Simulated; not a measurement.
# ZrSi (CrB type): response to moved atoms and strain, part 2 of 2

Aim: move atoms of ZrSi (CrB type) or strain its cell, and read the forces, the stress and the rise in energy.

DFT PBE, scalar-relativistic, plane waves, PAW. Earlier steps stand in the parts before.

### Step 5. Strain e4 = +0.01, atoms carried along

input.yaml reads:

```yaml
crystal:
  lattice:
    - [1.8884238207, -4.9805387094, -0.0249026935]
    - [1.8884238207, 4.9805387094, 0.0249026935]
    - [0.0, 0.0188299459, 3.7659891761]
  atoms:
    - { symbol: Zr, position: [0.8548547091, 0.1451452909, 0.25] }
    - { symbol: Zr, position: [0.1451452909, 0.8548547091, 0.75] }
    - { symbol: Si, position: [0.5789163636, 0.4210836364, 0.25] }
    - { symbol: Si, position: [0.4210836364, 0.5789163636, 0.75] }
basis:
  ecutwfc: 420
  ecutrho_ratio: 4
kpoints:
  mp_grid: { grid: [10, 10, 10] }
hamiltonian:
  xc: pbe
scf:
  occupations: { method: gaussian, width: 0.05 }
output:
  forces: true
  stress: true
  eigenvalues: true
```

The run is started by

```bash
$ dft run input.yaml --threads 2 --pin off --max-ram 2662MiB --backend cpu --events-out ev --progress --plain --runs-dir out
```

Output (excerpt; [...] marks lines left out):

```text
Warning: RAYON_NUM_THREADS=2 ignored (pool sized by the plan → 2); use --threads N
[...]
Pseudopotentials: kind: paw
Pseudopotential: Zr, paw, valence charge 12, recommended cutoff 420 eV (normal), Zr.paw
Pseudopotential: Si, paw, valence charge 4, recommended cutoff 420 eV (normal), Si.paw
Functional definition: PBE
[...]
Crystal: 4 atoms, lattice volume = 70.839 Å³
Basis set: ecut = 420 eV, 1361 PW (Γ), exchange–correlation on 72×72×54 points (8 copies of the dense FFT grid, shifted against one another)
Bands: 20, of which v1, the nominal top of the filled ones, is band 16 counted from 1 (15 counted from 0)
Symmetry: 4 space group operations
Space group: C2/m (ITA 12), of the structure as read, at distance tolerance 4.1e-5 Å
k-points: 282 of 1000
[...]
SCF iter   1: F=—  HF=-9643.075176 eV  |F-HF|=—  |Δ(HF+E_count)|=         —  Δρ=2.70e-3  dr2=1.25e-2  ethr=1.77e-3  ⟨swp⟩=5.5  Hψ=28746  notcnv=0
[...]
SCF converged after 6 iterations
Free energy (F): -9643.072235 eV
[...]
E sigma→0 (E₀):  -9643.071417 eV
Entropy (-TS):   -0.001637 eV (-0.409 meV/atom)
Fermi energy:    13.563163 eV
[...]
--- Forces (eV/Å), atoms counted from 1 ---
  atom   1  Zr     0.00000000     0.00001616    -0.02954446
  atom   2  Zr     0.00000000    -0.00001616     0.02954446
  atom   3  Si     0.00000000    -0.00186305     0.01020796
  atom   4  Si     0.00000000     0.00186305    -0.01020796
[...]
--- Stress (GPa, compression-positive) ---
        0.006963       0.000000       0.000000
        0.000000       0.011456      -0.834650
        0.000000      -0.834650       0.025241
  P = ⅓ Tr σ = 0.0146 GPa (0.146 kbar)
--- Band table (eV; the first three rows and the last of 282) ---
  k-point 0: bands = ["-35.2062", "-35.1363", "-13.4610", "-13.3101", "-13.2892", "-13.1763", "-13.0991", "-13.0703", "2.1723", "6.6339", "10.1484", "10.9969", "11.0224", "11.1007", "12.7837", "13.9884", "14.0297", "14.6566", "15.0046", "15.5504"]
[...]
```

Run time: 18 s. Hardware: 2 threads of Arm Neoverse N1, shared host; peak memory 0.58 GiB.

Result: volume 17.710 Å³/atom, pressure 0.01 GPa, metallic.

Forces on the atoms, as numbers:

```tsv
atom	x (eV/Å)	y (eV/Å)	z (eV/Å)
Zr1	0.000	0.000	-0.030
Zr2	0.000	0.000	0.030
Si3	0.000	-0.002	0.010
Si4	0.000	0.002	-0.010
```

### Step 6. All atoms moved at random (σ = 0.15 Å), cell strained at random (1 %)

input.yaml reads:

```yaml
crystal:
  lattice:
    - [1.848893602, -4.9639658691, 0.0054363528]
    - [1.8470525016, 4.9632677965, -0.0436753649]
    - [-0.0381290747, -0.0185676899, 3.7841336614]
  atoms:
    - { symbol: Zr, position: [0.8016106031, 0.1323927684, 0.2320556775] }
    - { symbol: Zr, position: [0.1642489041, 0.8901578266, 0.7193229131] }
    - { symbol: Si, position: [0.6089059187, 0.4316384677, 0.2806103876] }
    - { symbol: Si, position: [0.4252345741, 0.5458109374, 0.7680110218] }
basis:
  ecutwfc: 420
  ecutrho_ratio: 4
kpoints:
  mp_grid: { grid: [10, 10, 10] }
hamiltonian:
  xc: pbe
scf:
  occupations: { method: gaussian, width: 0.05 }
output:
  forces: true
  stress: true
  eigenvalues: true
```

The run is started by

```bash
$ dft run input.yaml --threads 2 --pin off --max-ram 2662MiB --backend cpu --events-out ev --progress --plain --runs-dir out
```

Output (excerpt; [...] marks lines left out):

```text
Warning: RAYON_NUM_THREADS=2 ignored (pool sized by the plan → 2); use --threads N
[...]
Pseudopotentials: kind: paw
Pseudopotential: Zr, paw, valence charge 12, recommended cutoff 420 eV (normal), Zr.paw
Pseudopotential: Si, paw, valence charge 4, recommended cutoff 420 eV (normal), Si.paw
Functional definition: PBE
[...]
Crystal: 4 atoms, lattice volume = 69.412 Å³
Basis set: ecut = 420 eV, 1347 PW (Γ), exchange–correlation on 72×72×54 points (8 copies of the dense FFT grid, shifted against one another)
Bands: 20, of which v1, the nominal top of the filled ones, is band 16 counted from 1 (15 counted from 0)
Symmetry: 1 space group operations
Space group: P1 (ITA 1), of the structure as read, at distance tolerance 4.1e-5 Å
k-points: 504 of 1000 (time reversal used)
[...]
SCF converged after 6 iterations
Free energy (F): -9641.923492 eV
[...]
E sigma→0 (E₀):  -9641.922699 eV
Entropy (-TS):   -0.001586 eV (-0.397 meV/atom)
Fermi energy:    13.755167 eV
[...]
--- Forces (eV/Å), atoms counted from 1 ---
  atom   1  Zr     0.93634051    -3.33656580     0.56485924
  atom   2  Zr    -1.29857868    -1.53700335     2.08639121
  atom   3  Si     0.16665355     2.48530764    -2.18765469
  atom   4  Si     0.19556143     2.38834633    -0.46361258
[...]
--- Stress (GPa, compression-positive) ---
        9.854385       3.208109       2.827991
        3.208110      12.865641       0.942151
        2.827991       0.942151       4.367485
  P = ⅓ Tr σ = 9.0292 GPa (90.292 kbar)
--- Band table (eV; the first three rows and the last of 504) ---
  k-point 0: bands = ["-34.8835", "-34.6594", "-13.1773", "-12.9963", "-12.9282", "-12.7889", "-12.6932", "-12.6378", "2.3308", "7.0581", "10.2682", "10.8205", "11.3529", "11.6317", "12.9582", "13.8252", "14.4057", "14.9063", "15.3881", "15.9771"]
[...]
```

It took 52 s on 2 threads of Arm Neoverse N1, shared host; peak memory 0.81 GiB.

Result: volume 17.353 Å³/atom, pressure 9.03 GPa, metallic.

Forces on the atoms, as numbers:

```tsv
atom	x (eV/Å)	y (eV/Å)	z (eV/Å)
Zr1	0.936	-3.337	0.565
Zr2	-1.299	-1.537	2.086
Si3	0.167	2.485	-2.188
Si4	0.196	2.388	-0.464
```

### Step 7. All atoms moved at random (σ = 0.15 Å), cell strained at random (1 %)

input.yaml reads:

```yaml
crystal:
  lattice:
    - [1.8408166966, -4.9963581323, -0.034389932]
    - [1.9037569558, 5.0202225959, 0.0549010166]
    - [0.0204521151, 0.0337582705, 3.8092286904]
  atoms:
    - { symbol: Zr, position: [0.8441980493, 0.1129500493, 0.2441333276] }
    - { symbol: Zr, position: [0.0701301445, 0.8026698081, 0.7028165038] }
    - { symbol: Si, position: [0.6616720413, 0.499685484, 0.25090094] }
    - { symbol: Si, position: [0.423999765, 0.5846946585, 0.8021492286] }
basis:
  ecutwfc: 420
  ecutrho_ratio: 4
kpoints:
  mp_grid: { grid: [10, 10, 10] }
hamiltonian:
  xc: pbe
scf:
  occupations: { method: gaussian, width: 0.05 }
output:
  forces: true
  stress: true
  eigenvalues: true
```

The run is started by

```bash
$ dft run input.yaml --threads 2 --pin off --max-ram 2662MiB --backend cpu --events-out ev --progress --plain --runs-dir out
```

Output (excerpt; [...] marks lines left out):

```text
Warning: RAYON_NUM_THREADS=2 ignored (pool sized by the plan → 2); use --threads N
[...]
Pseudopotentials: kind: paw
Pseudopotential: Zr, paw, valence charge 12, recommended cutoff 420 eV (normal), Zr.paw
Pseudopotential: Si, paw, valence charge 4, recommended cutoff 420 eV (normal), Si.paw
Functional definition: PBE
[...]
Crystal: 4 atoms, lattice volume = 71.427 Å³
Basis set: ecut = 420 eV, 1371 PW (Γ), exchange–correlation on 72×72×54 points (8 copies of the dense FFT grid, shifted against one another)
Bands: 20, of which v1, the nominal top of the filled ones, is band 16 counted from 1 (15 counted from 0)
Symmetry: 1 space group operations
Space group: P1 (ITA 1), of the structure as read, at distance tolerance 4.1e-5 Å
k-points: 504 of 1000 (time reversal used)
[...]
SCF converged after 6 iterations
Free energy (F): -9640.897833 eV
[...]
E sigma→0 (E₀):  -9640.897053 eV
Entropy (-TS):   -0.001559 eV (-0.390 meV/atom)
Fermi energy:    13.312600 eV
[...]
--- Forces (eV/Å), atoms counted from 1 ---
  atom   1  Zr     1.42073973     1.90820918     1.35543449
  atom   2  Zr     5.67743446    -2.57946794     3.27710477
  atom   3  Si    -5.50018415     0.32968445    -2.47776284
  atom   4  Si    -1.59809182     0.34161547    -2.15478991
[...]
--- Stress (GPa, compression-positive) ---
       12.301591      -4.678974       7.538219
       -4.678975       2.921877      -2.599501
        7.538219      -2.599501      18.835639
  P = ⅓ Tr σ = 11.3530 GPa (113.530 kbar)
--- Band table (eV; the first three rows and the last of 504) ---
  k-point 0: bands = ["-35.4298", "-35.1814", "-13.6889", "-13.5656", "-13.5092", "-13.3881", "-13.2704", "-13.1208", "2.1772", "6.3729", "9.7436", "10.0937", "10.8021", "11.2016", "12.4681", "13.4244", "14.1612", "14.3387", "14.3850", "15.0937"]
[...]
```

Run time: 53 s. Hardware: 2 threads of Arm Neoverse N1, shared host; peak memory 0.82 GiB.

Result: volume 17.857 Å³/atom, pressure 11.35 GPa, metallic.

Forces on the atoms, as numbers:

```tsv
atom	x (eV/Å)	y (eV/Å)	z (eV/Å)
Zr1	1.421	1.908	1.355
Zr2	5.677	-2.579	3.277
Si3	-5.500	0.330	-2.478
Si4	-1.598	0.342	-2.155
```

### Step 8. Results

What follows sums up all 2 parts.

| change | change of free energy (meV/atom) | largest force (eV/Å) | largest change of stress (GPa) |
| --- | --- | --- | --- |
| atom 3 (Si) moved 0.08 Å along x | 7.13 | 0.714 | 0.23 |
| atom 3 (Si) moved 0.2 Å along x | 44.57 | 1.780 | 1.51 |
| strain e6 = +0.03, atoms carried along | 4.80 | 0.179 | 2.90 |
| strain e4 = +0.01, atoms carried along | 0.46 | 0.030 | 0.83 |
| all atoms moved at random (σ = 0.15 Å), cell strained at random (1 %) | 287.65 | 3.511 | 12.87 |
| all atoms moved at random (σ = 0.15 Å), cell strained at random (1 %) | 544.06 | 7.045 | 18.83 |

Moving atom 3 by 0.08 Å meets a restoring force of 0.714 eV/Å along the move, a force constant of about 8.9 eV/Å². Moving atom 3 by 0.20 Å meets a restoring force of 1.780 eV/Å along the move, a force constant of about 8.9 eV/Å². The strain e6 = +0.03 changes that stress component by -2.90 GPa (compression positive), a ratio of 97 GPa; that is a secant over a finite strain with the atoms carried along, not the elastic constant. The strain e4 = +0.01 changes that stress component by -0.83 GPa (compression positive), a ratio of 83 GPa; that is a secant over a finite strain with the atoms carried along, not the elastic constant. No change lowers the energy by more than 0.5 meV/atom; other distortions weren't tried.
